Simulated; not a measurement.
Structure optimisation: niobium, simple cubic

Theory: DFT, r2SCAN, plane waves (500 eV) with PAW, scalar-relativistic. (PAW data from PBE, frozen cores regenerated.)

k-point mesh 12×12×12, Fermi-Dirac smearing 0.1 eV, no spin polarisation. Cell and atoms relax.

Starting structure:

```xyz
1
Lattice="2.6876 0.0000 0.0000 0.0000 2.6876 0.0000 0.0000 0.0000 2.6876" Properties=species:S:1:pos:R:3 pbc="T T T"
Nb    0.0000    0.0000    0.0000
```

Problem. The pressure at the start is 3.5 GPa. By how much does the volume change?

Solution. From 19.41 to 19.89 Å³ per atom, 2.5 %. The final cell has a = 2.709 Å.

Problem. How much energy does the relaxation gain?

Solution. 5.1 meV per atom.

The r2SCAN relaxation behind this needed 17 s of wall time on one thread of Intel Xeon Platinum 8259CL (Skylake/Cascade Lake). The host was shared, so the time is rough. The program was a development build.
